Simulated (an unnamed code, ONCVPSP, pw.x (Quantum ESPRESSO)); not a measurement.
Equation-of-state test of one ONCV potential (Pt)

Pt, optimised norm-conserving Vanderbilt (ONCV), made with ONCVPSP 4.0.1.1 (patched build) (PBE, scalar-relativistic). Core [Kr] 4d10 4f14, reference 5s2 5p6 5d9 6s1. Waves: 5s+6s: rc 1.60 bohr, ncon 4, nbas 8, qcut 6.6 1/bohr, 2 projectors; 5p: rc 1.80 bohr, ncon 3, nbas 7, qcut 8 1/bohr, 2 projectors, debl 3.9 Ha; 5d: rc 2.64 bohr, ncon 4, nbas 8, qcut 7.1 1/bohr, 2 projectors, debl 3.7 Ha. Local part: polynomial inside 1.15 bohr (lpopt 5, dvloc0 0 Ha). Core correction: Teter function, fcfact 2.25, rcfact 1.05.

Crystal test: bcc Pt in pw.x 7.5, no spin, 15³ k-points, Fermi–Dirac smearing 0.01 Ry, cutoffs 55/220 Ry. The reference is all-electron LAPW (unnamed code) with the same functional, mesh and smearing; V0 and B0 come from Birch–Murnaghan fits to the pressures at five volumes. Errors are pseudo minus all-electron; Δ is the rms difference of the E(V) curves that follow from these fits, minima aligned, over ±6 % about the mean V0. Mesh and smearing are coarse, so the numbers serve the comparison and aren't converged zero-temperature values; the lattice is a test structure that the element need not adopt.

All-electron: a0 = 3.165 Å (V0 = 15.85 Å³/atom), B0 = 235.3 GPa.

Question: How far does the potential miss the all-electron equation of state?

Answer: mean pressure error (GPa): -1.83; a0 (Å): 3.156; a0 error (%): -0.26; B0 error (%): +1.0; Δ (meV/atom): 6.4.

```csv
V (Å³/atom),P all-electron (GPa),P pseudo (GPa)
15.066,13.63,11.40
15.463,6.17,4.16
15.859,-0.19,-2.00
16.255,-5.60,-7.23
16.652,-10.19,-11.67
```

Question: At the middle volume, how do free energy and pressure move when the wave cutoff is lowered (ecutrho kept at four times it)?

Answer:

```
cutoff (Ry)  shift of F (meV/atom)  shift of P (GPa)
         25                +3150.4           -163.86
         33                 +245.6            -17.55
         44                   +6.7             -0.37
```

Input at the middle volume:

```
&control
  calculation='scf', prefix='x', pseudo_dir='./', outdir='./tmp', tstress=.true., disk_io='none'
/
&system
  ibrav=0, nat=1, ntyp=1, ecutwfc=55, ecutrho=220, nbnd=17,
  occupations='smearing', smearing='fd', degauss=0.01
/
&electrons
  conv_thr=1e-09, mixing_beta=0.4, electron_maxstep=70
/
ATOMIC_SPECIES
Pt 1.0 Pt.UPF
CELL_PARAMETERS angstrom
  -1.58272430 1.58272430 1.58272430
  1.58272430 -1.58272430 1.58272430
  1.58272430 1.58272430 -1.58272430
ATOMIC_POSITIONS crystal
Pt 0.0000 0.0000 0.0000
K_POINTS automatic
15 15 15 0 0 0
```

```bash
pw.x < Pt.scf.in > Pt.scf.out
```

Lines of the output:

```
Message from routine setup:
     using ibrav=0 with symmetry is DISCOURAGED, use correct ibrav instead
     lattice parameter (alat)  =       5.1804  a.u.
     unit-cell volume          =     107.0218 (a.u.)^3
     number of electrons       =        18.00
     number of Kohn-Sham states=           17
     kinetic-energy cutoff     =      55.0000  Ry
     charge density cutoff     =     220.0000  Ry
     scf convergence threshold =      1.0E-09
     Exchange-correlation= PBE
     number of k points=   120  Fermi-Dirac smearing, width (Ry)=  0.0100
     iteration #  1     ecut=    55.00 Ry     beta= 0.40
     total energy              =    -243.56674432 Ry
     estimated scf accuracy    <       0.07326273 Ry
     iteration #  2     ecut=    55.00 Ry     beta= 0.40
     total energy              =    -243.57553918 Ry
     estimated scf accuracy    <       0.00350358 Ry
     iteration #  3     ecut=    55.00 Ry     beta= 0.40
     total energy              =    -243.57569848 Ry
     estimated scf accuracy    <       0.00063489 Ry
     iteration #  4     ecut=    55.00 Ry     beta= 0.40
     total energy              =    -243.57574073 Ry
     estimated scf accuracy    <       0.00001210 Ry
     iteration #  5     ecut=    55.00 Ry     beta= 0.40
     total energy              =    -243.57574408 Ry
     estimated scf accuracy    <       0.00000111 Ry
     iteration #  6     ecut=    55.00 Ry     beta= 0.40
     total energy              =    -243.57574419 Ry
     estimated scf accuracy    <       0.00000006 Ry
     iteration #  7     ecut=    55.00 Ry     beta= 0.40
     total energy              =    -243.57574419 Ry
     estimated scf accuracy    <       0.00000001 Ry
     iteration #  8     ecut=    55.00 Ry     beta= 0.40
     the Fermi energy is    21.9574 ev
!    total energy              =    -243.57574420 Ry
     estimated scf accuracy    <          2.1E-10 Ry
     smearing contrib. (-TS)   =      -0.00441011 Ry
     The total energy is F=E-TS. E is the sum of the following terms:
     one-electron contribution =     -58.74809463 Ry
     hartree contribution      =      39.45340156 Ry
     xc contribution           =     -27.16113331 Ry
     ewald contribution        =    -197.11550770 Ry
     convergence has been achieved in   8 iterations
          total   stress  (Ry/bohr**3)                   (kbar)     P=      -19.96
     Message from routine punch:
     Nothing written, as per user request (disk_io='none')
```

The run at the middle volume (120 k-points, 8 iterations) took about 28 s on one core of a shared host (Neoverse-N1, 64 threads, 124 GiB, load 53).
